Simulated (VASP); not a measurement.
A run of VASP 6.6.1 is set up as follows.

INCAR

```
ALGO = Normal ; EDIFF = 1E-6
ENCUT = 400 ; GGA = RP
ISIF = 2 ; ISMEAR = 0
ISYM = 0 ; LASPH = T
LCHARG = F ; LREAL = F
LWAVE = F ; NELM = 100
PREC = Accurate ; SIGMA = 0.01
```

KPOINTS

```
k-points
0
Gamma
  1 1 1
```

File POSCAR:

```
HBr                                     
1.0
   11.7015812861      0.0000000000      0.0000000000
    0.0000000000     12.2015812861      0.0000000000
    0.0000000000      0.0000000000     12.7015812861
  Br              H             
     1     1
Selective dynamics
Direct
     0.5267829709000011    0.5187529815000005    0.4526995395999975   F   F   F
     0.4720358574442831    0.4887970829503596    0.5493823067504654   T   T   T
```

Potentials or basis: VASP PAW PBE potentials, release 64 (Br, H).

Launch:

```console
$ cat potpaw_PBE.64/Br/POTCAR potpaw_PBE.64/H/POTCAR > POTCAR
$ mpirun -np 1 vasp_gam > vasp.out
```

(1) Predict the largest force.

(2) Predict the gap between the frontier levels.

Results:

(1) 0.024 eV/Å.

(2) 5.84 eV.

Caveat: the PAW data sets were made with another functional, which shifts forces and pressure a little.

Timing: the RPBE single point behind this (2 atoms in its input) took 37 s of wall time on one MPI rank of Intel Xeon 6975P-C (Granite Rapids). The host was shared with other jobs.
